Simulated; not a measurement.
Two runs on TaSi

The cell was built from the zincblende type and relaxed in the same program; it needn't be a known or the stable phase. The listed cell was then made from it by scaling, straining or moving an atom.

First run: DFT, PBE, all-electron LAPW, scalar-relativistic.

Command: `dft run input.yaml --threads 1 --pin off --max-ram 2048MiB --backend cpu --events-out ev --progress --plain --runs-dir out` The run took 3.3 min on 1 thread of Arm Neoverse V1, on a shared host, peak memory 1.1 GiB.

```yaml
crystal:
  lattice:
    - [0.0, 2.8851912417, 2.8851912417]
    - [2.8851912417, 0.0, 2.8851912417]
    - [2.8851912417, 2.8851912417, 0.0]
  atoms:
    - { symbol: Ta, position: [0.0, 0.0, 0.0196066726] }
    - { symbol: Si, position: [0.25, 0.25, 0.25] }
kpoints:
  mp_grid: { grid: [10, 10, 10] }
scf:
  occupations: { method: fermi_dirac, width: 0.08 }
hamiltonian:
  xc: pbe
  pseudopotentials: { kind: all_electron, lapw: { basis_error: 0.0005 } }
output:
  forces: true
  stress: true
  eigenvalues: true
```

Result: converged; pressure 0.20 GPa; largest force 0.890 eV/Å; 8 SCF iterations.

Spin polarisation is left out, and whether a magnetic state lies lower isn't shown here.

No spin–orbit coupling, which matters for the heavy atoms here.

The input is then changed:

```diff
@@ -11,6 +11,7 @@
 scf:
   occupations: { method: fermi_dirac, width: 0.08 }
+  algorithm: density_mixing
 hamiltonian:
-  xc: pbe
+  xc: lda
   pseudopotentials: { kind: all_electron, lapw: { basis_error: 0.0005 } }
 output:
@@ -18,3 +19,4 @@
   stress: true
   eigenvalues: true
+accuracy: high
```

Problem. Predict the outcome of the changed run.

Solution. It converged; pressure -4.75 GPa; largest force 0.844 eV/Å; 8 SCF iterations.

The results part of its log:

```
SCF 1 converged in 8 iterations: F = -432182.487817 eV  dr2 = 5.73e-8
SCF converged after 8 iterations
Free energy (F): -432182.487817 eV
Harris-Foulkes:  -432182.487817 eV  (|F-HF|=1.98e-8)
Internal energy: -432182.450624 eV  (E = F + TS)
E sigma→0 (E₀):  -432182.469220 eV
Entropy (-TS):   -0.037193 eV (-18.596 meV/atom)
Fermi energy:    11.250057 eV
--- Per-component energies (eV) ---
  E_band       = -5365.912360
  E_kinetic    = 481404.227441
  E_xc         = -8908.997497
  E_electrostatic = -904677.680568  (all electrons and nuclei)
  E_smearing   = -0.037193  (= −TS)
  E_closure    = 0.000000  (closes the sum)
  E_atoms      = -432168.079337  (free atoms, spherical and without spin; not in F)
  Σ components = -432182.487817   (vs F -432182.487817, Δ=0.00e0)
  Basis errors (estimates in eV, not in F): energy 2.1e-4 per atom: plane waves 1.9e-4 (1.1e-4 summed), levels above the bands 1.1e-41, relativity 8.8e-9, radial functions 1.9e-5, core shells 6.1e-8; eigenvalues (radial functions only) 6.1e-7; not estimated: angular momenta, meshes, grids; target (lapw.basis_error) 5.0e-4; muffin-tin radii Si 1.070 Å, Ta 1.364 Å
--- Forces (eV/Å), atoms counted from 1 ---
  atom   1  Ta    -0.59205026    -0.59205026    -0.10384599
  atom   2  Si     0.59204854     0.59204854     0.10385035
  max |Σ_I F_I| component: 4.35e-6 eV/Å
--- Stress (GPa, compression-positive) ---
       -4.818170       0.243581       2.765159
        0.243581      -4.818170       2.765159
        2.765159       2.765159      -4.603963
  P = ⅓ Tr σ = -4.7468 GPa (-47.468 kbar)
--- Band table (eV; the first three rows and the last of 282) ---
  k-point 0: bands = ["-383.4962", "-383.4891", "-383.4812", "-205.5921", "-205.5909", "-205.5615", "-205.5544", "-205.5490", "-120.3942", "-77.2288", "-77.2230", "-77.2183", "-56.9527", "-23.4344", "-23.4245", "-23.4167", "-8.8760", "-8.8734", "-8.8718", "-8.8571", "-8.8479", "-8.8391", "-8.8293", "2.2593", "9.0420", "9.0992", "9.1797", "11.7833", "11.7896", "15.8053", "17.8301", "18.1457", "18.4395"]
  k-point 1: bands = ["-383.4962", "-383.4891", "-383.4812", "-205.5921", "-205.5909", "-205.5615", "-205.5544", "-205.5490", "-120.3942", "-77.2288", "-77.2230", "-77.2183", "-56.9526", "-23.4380", "-23.4251", "-23.4174", "-8.8759", "-8.8732", "-8.8718", "-8.8574", "-8.8481", "-8.8391", "-8.8291", "2.3827", "9.0127", "9.1072", "9.1443", "11.7473", "11.7584", "16.1252", "17.2006", "18.1989", "18.4040"]
  k-point 2: bands = ["-383.4962", "-383.4891", "-383.4812", "-205.5921", "-205.5909", "-205.5615", "-205.5544", "-205.5490", "-120.3942", "-77.2288", "-77.2230", "-77.2183", "-56.9524", "-23.4475", "-23.4266", "-23.4190", "-8.8756", "-8.8729", "-8.8717", "-8.8580", "-8.8488", "-8.8391", "-8.8286", "2.7287", "8.6618", "9.2287", "9.2440", "11.7156", "11.7449", "15.6369", "16.9217", "17.9237", "17.9352"]
  k-point 281: bands = ["-383.4962", "-383.4891", "-383.4812", "-205.5921", "-205.5909", "-205.5615", "-205.5544", "-205.5490", "-120.3942", "-77.2288", "-77.2230", "-77.2183", "-56.9518", "-23.4582", "-23.4391", "-23.4308", "-8.8767", "-8.8723", "-8.8707", "-8.8570", "-8.8504", "-8.8417", "-8.8263", "4.0018", "7.8623", "9.5422", "9.6083", "12.0592", "12.2259", "12.3256", "15.3694", "15.5118", "16.9190"]
```
